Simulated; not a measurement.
An input:

```yaml
crystal:
  lattice:
    - [-3.6427021904, 3.6438196251, 1.9615873231]
    - [3.6438196251, -3.6427021904, 1.9615873231]
    - [3.6435938148, 3.6435938148, -1.9595407394]
  atoms:
    - { symbol: Sr, position: [5.64844e-05, 0.9999435156, 1.0] }
    - { symbol: Sr, position: [0.7499435156, 0.2500564844, 0.5] }
hamiltonian:
  xc: revpbe
  pseudopotentials:
    kind: paw
    paw:
      Sr: "pseudopotentials/Sr.paw"
basis:
  ecutwfc: 420
  fft_grid_basis: typed
kpoints:
  mp_grid: { grid: [10, 10, 7], shift: [0, 0, 0] }
magnetization:
  spin_polarized: false
scf:
  occupations: { method: fermi_dirac, width: 0.1 }
  lower_state_search: "off"
output:
  stress: true
  write_density: true
  write_potential: true
  elf: true
  volumetric_format: npy
```

and its output:

```
Engine: dft, x86_64-unknown-linux-gnu
Pseudopotentials: kind: paw
Pseudopotential: Sr, paw, valence charge 10, recommended cutoff 420 eV (normal) 
Functional definition: revPBE
  parameter kappa = 1.245
  parameter beta = 0.06672455060314922
  exchange = pbe_x(kappa = kappa, mu = beta*pi^2/3)
  correlation = pbe_c(beta = beta)
Crystal: 2 atoms, lattice volume = 104.173 Å³
Basis set: ecut = 420 eV, 2031 PW (Γ)
Bands: 14, of which v1, the nominal top of the filled ones, is band 10 counted from 1 (9 counted from 0)
Symmetry: 4 space group operations
Space group: C2/c (ITA 15), of the structure as read, at distance tolerance 4.7e-5 Å
k-points: 196 of 700
Non-local potential: Sr, projectors of the file, l = 0: 3, l = 1: 2, l = 2: 2
PAW form: soft (Blöchl's): semilocal exchange-correlation on the pseudo side does not see the compensation charge
PAW frozen core: Sr, regenerated for the run's functional, and the local potential with it (the file was generated under x = pbe(κ = 0.804, μ = 0.2195149727645171), c = pbe(β = 0.06672455060314922))
PAW one-centre angular grid: Sr, 110 points (default); XC on 64 Gauss nodes
Initial density: superposition of atomic densities (neutral atoms: chi_scale 0, normalization atom), corrected by the library's trained network
Initial wavefunctions: pseudopotential atomic-orbital guess
Functional: x = revpbe(κ = 1.245, μ = 0.2195149727645171), c = pbe(β = 0.06672455060314922)
SCF iter   1: F=—  HF=-7097.635545 eV  |F-HF|=—  |Δ(HF+E_count)|=         —  Δρ=2.06e-3  dr2=7.58e-3  ethr=1.77e-3  ⟨swp⟩=8.5  Hψ=20430  notcnv=0
SCF iter   2: F=—  HF=-7097.637377 eV  |F-HF|=—  |Δ(HF+E_count)|=   1.83e-3  Δρ=1.48e-3  dr2=3.95e-3  ethr=3.79e-5  ⟨swp⟩=2.2  Hψ=5603  notcnv=0
SCF iter   3: F=—  HF=-7097.637840 eV  |F-HF|=—  |Δ(HF+E_count)|=   4.63e-4  Δρ=4.47e-4  dr2=3.52e-4  ethr=1.98e-5  ⟨swp⟩=1.3  Hψ=2867  notcnv=0
SCF iter   4: F=—  HF=-7097.637814 eV  |F-HF|=—  |Δ(HF+E_count)|=   2.52e-5  Δρ=3.38e-4  dr2=6.32e-5  ethr=1.76e-6  ⟨swp⟩=1.3  Hψ=3120  notcnv=0
SCF iter   5: F=—  HF=-7097.637815 eV  |F-HF|=—  |Δ(HF+E_count)|=   2.86e-7  Δρ=7.81e-5  dr2=2.34e-6  ethr=3.16e-7  ⟨swp⟩=3.0  Hψ=5313  notcnv=0
SCF iter   6: F=—  HF=-7097.637815 eV  |F-HF|=—  |Δ(HF+E_count)|=   1.62e-7  Δρ=1.24e-5  dr2=1.23e-7  ethr=1.17e-8  ⟨swp⟩=2.7  Hψ=5109  notcnv=0
SCF iter   7: F=-7097.637815 eV  HF=-7097.637815 eV  |F-HF|=4.91e-9  |Δ(HF+E_count)|=   1.75e-8  Δρ=4.99e-6  dr2=1.50e-8  ethr=5.00e-10  ⟨swp⟩=11.6  Hψ=23467  notcnv=0
SCF 1 converged in 7 iterations: F = -7097.637815 eV  dr2 = 1.50e-8
SCF converged after 7 iterations
Free energy (F): -7097.637815 eV
Harris-Foulkes:  -7097.637815 eV  (|F-HF|=4.91e-9)
Internal energy: -7097.538427 eV  (E = F + TS)
E sigma→0 (E₀):  -7097.588121 eV
Entropy (-TS):   -0.099388 eV (-49.694 meV/atom)
Fermi energy:    5.386438 eV
--- Per-component energies (eV) ---
  E_band       = -265.564575
  E_kinetic    = 484.911188
  E_local      = -1529.380169  (includes V_loc(G=0)·N_el)
  E_nonlocal   = 403.691686
  E_hartree    = 387.520828
  E_xc         = -344.031871
  E_vxc        = -319.612466  (∫ρ·V_xc dr)
  E_paw        = -5398.107038  (= ΣΔE_a)
  E_vpaw       = -80.216260  (= ΣTr[D̂ρ^β])
  E_aug_tail   = -0.000002  (compensation charges beyond the density's cutoff)
  E_ewald      = -1102.047076
  E_core_change = -0.095972  (= ΣΔE_core)
  E_smearing   = -0.099388  (= −TS)
  E_closure    = 0.000000  (closes the sum)
  Σ components = -7097.637815   (vs F -7097.637815, Δ=0.00e0)
--- Stress (GPa, compression-positive) ---
        1.150722       0.000181       0.003462
        0.000181       1.150722       0.003462
        0.003462       0.003462       1.262635
  P = ⅓ Tr σ = 1.1880 GPa (11.880 kbar)
--- Band table (eV; the first three rows and the last of 196) ---
  k-point 0: bands = ["-31.2086", "-31.1611", "-13.3266", "-13.3264", "-13.0694", "-13.0655", "-13.0478", "-13.0478", "1.8732", "4.9668", "6.0999", "6.5432", "7.1566", "8.1956"]
  k-point 1: bands = ["-31.2062", "-31.1635", "-13.3150", "-13.3147", "-13.0878", "-13.0640", "-13.0640", "-13.0433", "2.0247", "4.9767", "5.9556", "6.5816", "7.0546", "8.0588"]
  k-point 2: bands = ["-31.1996", "-31.1700", "-13.2818", "-13.2815", "-13.1276", "-13.1080", "-13.0597", "-13.0425", "2.4624", "4.6714", "5.9698", "6.7079", "6.8484", "7.6940"]
  k-point 195: bands = ["-31.1846", "-31.1846", "-13.3698", "-13.3698", "-13.0699", "-13.0699", "-13.0197", "-13.0196", "4.2229", "4.2235", "5.4239", "5.4243", "7.1423", "7.1432"]
```

Timing: the revPBE equation of state behind this (2 atoms in its input) needed 5.5 s (wall time) on 2 threads of Intel Xeon 6975P-C (Granite Rapids). The host was shared, and the program was a development build.
